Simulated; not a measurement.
**Two states of V2Cl2O**

```xyz
5
Lattice="3.5690 0.0033 -0.0119 0.0030 3.2002 -0.0030 -0.0265 -0.0075 8.0112" Properties=species:S:1:pos:R:3 pbc="T T T"
V     0.8773    0.8355    0.8007
V     2.6194    2.4026    7.2222
O     2.6520    0.7920    0.2989
Cl    0.8288    2.3935    2.6605
Cl    2.6172    0.7812    5.3238
```

The numbers come from plane-wave PAW DFT: PBE, with U = 7.77 eV and J = 0.44 eV on V d (all-electron-ortho-atomic projectors), 420 eV, 5×6×3 (shifted by 0.5, 0, 0 steps) k points, methfessel-paxton occupations (width 0.0775 eV). Nothing was relaxed.

State A: V1 up, V2 down (collinear spin). State B: V1 up, V2 up (collinear spin).

Compare the two self-consistent states.

State A is lower by 57.4 meV an atom at zero smearing.

| state | free energy (meV/atom) | largest moment in a small sphere (μB) | net moment (μB/cell) | gap on mesh (eV) | pressure (GPa) | largest force (eV/Å) |
| --- | --- | --- | --- | --- | --- | --- |
| A | 0.0 | 1.95 | 0.00 | 0.96 | 19.2 | 4.98 |
| B | 57.4 | 2.10 | 6.00 | 0.36 | 19.5 | 5.12 |

Origin: a cell with a point defect, so it need not be a known compound. Caveats: an odd or shifted mesh can miss the band edges, so this level's true gap may be smaller; atoms or cell far from equilibrium.

Cost: of two timed runs behind this (inputs of 5 atoms), the shorter needed 1.9 min of wall time and the longer 5.2 min, on one thread (processor not recorded). The program was a development build.
